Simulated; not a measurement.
Input

```yaml
crystal:
  lattice:
    - [2.2672586491, 1.3090023913, 4.1166667488]
    - [-2.2672586491, 1.3090023913, 4.1166667488]
    - [0.0, -2.6180047827, 4.1166667487]
  atoms:
    - { symbol: Bi, position: [0.2317091399, 0.2317091399, 0.2317091399] }
    - { symbol: Bi, position: [0.7682908601, 0.7682908601, 0.7682908601] }
hamiltonian:
  xc: r2scan
  pseudopotentials:
    kind: paw
    paw:
      Bi: "pseudopotentials/Bi.paw"
basis:
  ecutwfc: 600
  fft_grid_basis: typed
kpoints:
  mp_grid: { grid: [9, 9, 9], shift: [0, 0, 0] }
magnetization:
  spin_polarized: false
scf:
  occupations: { method: fermi_dirac, width: 0.1 }
  lower_state_search: "off"
output:
  stress: true
```

Terminal output

```
Engine: dft, aarch64-unknown-linux-gnu
Pseudopotentials: kind: paw
Pseudopotential: Bi, paw, valence charge 15, recommended cutoff 500 eV (meta_gga) 
Functional definition: r2SCAN
  parameter k0 = 0.174
  parameter k1 = 0.065
  parameter a1 = 4.9479
  exchange = r2scan_x(k0 = k0, k1 = k1, a1 = a1)
  correlation = r2scan_c
Crystal: 2 atoms, lattice volume = 73.306 Å³
Basis set: ecut = 600 eV, 2447 PW (Γ), exchange–correlation on 160×160×160 points (64 copies of the dense FFT grid, shifted against one another)
Bands: 19, of which v1, the nominal top of the filled ones, is band 15 counted from 1 (14 counted from 0)
Symmetry: 12 space group operations
Space group: R-3m (ITA 166), of the structure as read, at distance tolerance 4.2e-5 Å
k-points: 85 of 729
Non-local potential: Bi, projectors of the file, l = 0: 2, l = 1: 2, l = 2: 2, l = 3: 2
PAW form: soft (Blöchl's): semilocal exchange-correlation on the pseudo side does not see the compensation charge
PAW frozen core: Bi, regenerated for the run's functional (the file was generated under x = pbe(κ = 0.804, μ = 0.2195149727645171), c = pbe(β = 0.06672455060314922))
PAW one-centre angular grid: Bi, 590 points (default); XC on 160 Gauss nodes
Initial density: superposition of atomic densities (neutral atoms: chi_scale 0, normalization atom), corrected by the library's trained network
Initial wavefunctions: pseudopotential atomic-orbital guess
Functional: x = r2scan, c = r2scan; τ floored in thin density (d = 2e-4 eV/Å³)
SCF iter   1: F=-24822.121485 eV  HF=-24822.116004 eV  |F-HF|=5.48e-3  |Δ(HF+E_count)|=         —  Δρ=3.35e-3  dr2=5.49e-3  dr2_τ=1.89e-3  ethr=1.77e-3  ⟨swp⟩=6.2  Hψ=8039  notcnv=0
SCF iter   2: F=-24822.124030 eV  HF=-24822.123215 eV  |F-HF|=8.15e-4  |Δ(HF+E_count)|=   7.21e-3  Δρ=2.06e-3  dr2=2.04e-3  dr2_τ=9.18e-5  ethr=1.83e-5  ⟨swp⟩=3.0  Hψ=4239  notcnv=0
SCF iter   3: F=-24822.124572 eV  HF=-24822.124513 eV  |F-HF|=5.91e-5  |Δ(HF+E_count)|=   1.30e-3  Δρ=4.15e-4  dr2=1.45e-4  dr2_τ=3.72e-6  ethr=6.78e-6  ⟨swp⟩=2.0  Hψ=2960  notcnv=0
SCF iter   4: F=-24822.124597 eV  HF=-24822.124596 eV  |F-HF|=1.23e-6  |Δ(HF+E_count)|=   8.24e-5  Δρ=1.34e-4  dr2=2.40e-5  dr2_τ=3.45e-7  ethr=4.85e-7  ⟨swp⟩=2.0  Hψ=2382  notcnv=0
SCF iter   5: F=-24822.124592 eV  HF=-24822.124593 eV  |F-HF|=9.40e-7  |Δ(HF+E_count)|=   2.47e-6  Δρ=3.24e-5  dr2=2.12e-6  dr2_τ=2.14e-8  ethr=8.00e-8  ⟨swp⟩=2.0  Hψ=2042  notcnv=0
SCF iter   6: F=-24822.124593 eV  HF=-24822.124593 eV  |F-HF|=2.11e-8  |Δ(HF+E_count)|=   4.17e-7  Δρ=1.20e-5  dr2=1.37e-7  dr2_τ=5.71e-9  ethr=7.07e-9  ⟨swp⟩=2.0  Hψ=2041  notcnv=0
SCF iter   7: F=-24822.124593 eV  HF=-24822.124593 eV  |F-HF|=4.47e-10  |Δ(HF+E_count)|=   5.13e-8  Δρ=3.70e-6  dr2=2.01e-8  dr2_τ=1.21e-10  ethr=3.33e-10  ⟨swp⟩=5.0  Hψ=6089  notcnv=0
SCF 1 converged in 7 iterations: F = -24822.124593 eV  dr2 = 2.01e-8
SCF converged after 7 iterations
Free energy (F): -24822.124593 eV
Harris-Foulkes:  -24822.124593 eV  (|F-HF|=4.47e-10)
Internal energy: -24822.117459 eV  (E = F + TS)
E sigma→0 (E₀):  -24822.121026 eV
Entropy (-TS):   -0.007134 eV (-3.567 meV/atom)
Fermi energy:    9.137937 eV
--- Per-component energies (eV) ---
  E_band       = -254.401488
  E_kinetic    = 602.203329
  E_local      = -3189.953369  (includes V_loc(G=0)·N_el)
  E_nonlocal   = 1121.546834
  E_hartree    = 1046.927542
  E_xc         = -280.570666
  E_vxc        = -311.537223  (∫ρ·V_xc dr)
  E_paw        = -21377.893242  (= ΣΔE_a)
  E_vpaw       = -592.232766  (= ΣTr[D̂ρ^β])
  E_aug_tail   = -0.000178  (compensation charges beyond the density's cutoff)
  E_vtau       = 21.716499  (kinetic-family band-sum trace: ∫τ·v_τ [+ j·A + Jᵃ·Aᵃ] dr)
  E_ewald      = -2746.128802
  E_core_change = 1.751094  (= ΣΔE_core)
  E_smearing   = -0.007134  (= −TS)
  E_closure    = -0.000000  (closes the sum)
  Σ components = -24822.124593   (vs F -24822.124593, Δ=0.00e0)
--- Stress (GPa, compression-positive) ---
        0.008857       0.000000      -0.000000
        0.000000       0.008857      -0.000000
       -0.000000      -0.000000       0.009777
  P = ⅓ Tr σ = 0.0092 GPa (0.092 kbar)
```

Command:

```sh
dft run input.yaml --threads 2 --pin off --max-ram 5120MiB --backend cpu --events-out ev --progress --plain --runs-dir out
```

On 2 threads of Arm Neoverse V1 (shared host) this took about 12 s of wall time and 23 s of CPU time, with 0.72 GiB at the peak.
